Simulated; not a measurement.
# Reading a calculation: YP (WC-type structure)

The computed numbers are results of r²SCAN, scalar-relativistic (no spin polarisation) in a plane-wave PAW code at 500 eV, Γ-centred 10×10×10 mesh, 0.05 eV Gaussian smearing; PAW files: the program's generated set soft_2.

The start was a prototype's sites filled with these elements. The Crystallography Open Database lists the compound in space group Fm-3m (rock salt), so this is a trial structure.

The relaxed structure (symmetry read at 0.01 Å). The structure is hexagonal, space group P-6m2 (No. 187). The conventional cell has a = 3.911 Å, b = 3.911 Å, c = 3.572 Å, α = 90.00°, β = 90.00°, γ = 120.00°. Y (site symmetry -6m2) is surrounded by 6 P at 2.88 Å. P (site symmetry -6m2) has 6 Y at 2.88 Å as nearest neighbours. (Neighbours are counted to 15 % beyond the shortest distance.)

Problem. Should it be a metal or an insulator?

Solution. Formal charges Y³⁺, P³⁻ balance and leave closed shells on every ion, yet the run finds no gap: the anions' valence bands overlap the cations' empty bands. Semilocal functionals make gaps too small, by up to about 1 eV in such compounds, so the real crystal may have a narrow gap or be a semimetal.

Problem. How ionic is it?

Solution. Bader charges against formal ones: Y +1.82 (+3), P −1.82 (−3). The cations give up 61 % of the formal charge; Bader charges stay under formal ones because the anions' density reaches into the cations' basins, the more so the higher the formal charge and the softer the anion.

Problem. How stiff is it, in energy terms?

Solution. B0·V0 = 83.4 GPa × 23.63 Å³ = 12.30 eV/atom sets the scale: near the minimum ΔE ≈ ½ B0 V0 x², with x = V/V0 − 1, and a pressure of 0.8 GPa squeezes the volume by about 1 %. At the ends of the curve: x = −3.9 % predicts 9.2 meV/atom and the run gives 9.9; x = +7.1 % predicts 31.3 meV/atom and the run gives 27.9. The curve is steeper than the parabola on the compressed side and flatter on the expanded side: the bulk modulus rises with pressure.

All results together:

```
Volume                                                : 23.66 Å³/atom
Band gap                                              : zero (semimetal)
Density of states at the Fermi level                  : about 0.004 states/(eV·atom) (so small a value isn't resolved on this mesh)
Bader charges                                         : Y 1.82; P -1.82 e
Formation energy from the elements (0 K, uncorrected) : -1.53 eV/atom
Bulk modulus (Birch–Murnaghan)                        : 83 GPa
Pressure derivative B0′                               : 4.1
```

Wall time of the runs with 2 atoms in the input, where recorded: r2SCAN fixed-volume relaxation (5 runs), 26 to 32 s each; r2SCAN single point, 31 s. They ran on 2 threads of Arm Neoverse V2. Launch command: `dft run input.yaml --threads 2 --pin off --max-ram 2662MiB --backend cpu --events-out ev --progress --plain --runs-dir out`. Each time covers all that its run computed. The hosts were shared, so the times are rough. The program was a development build.
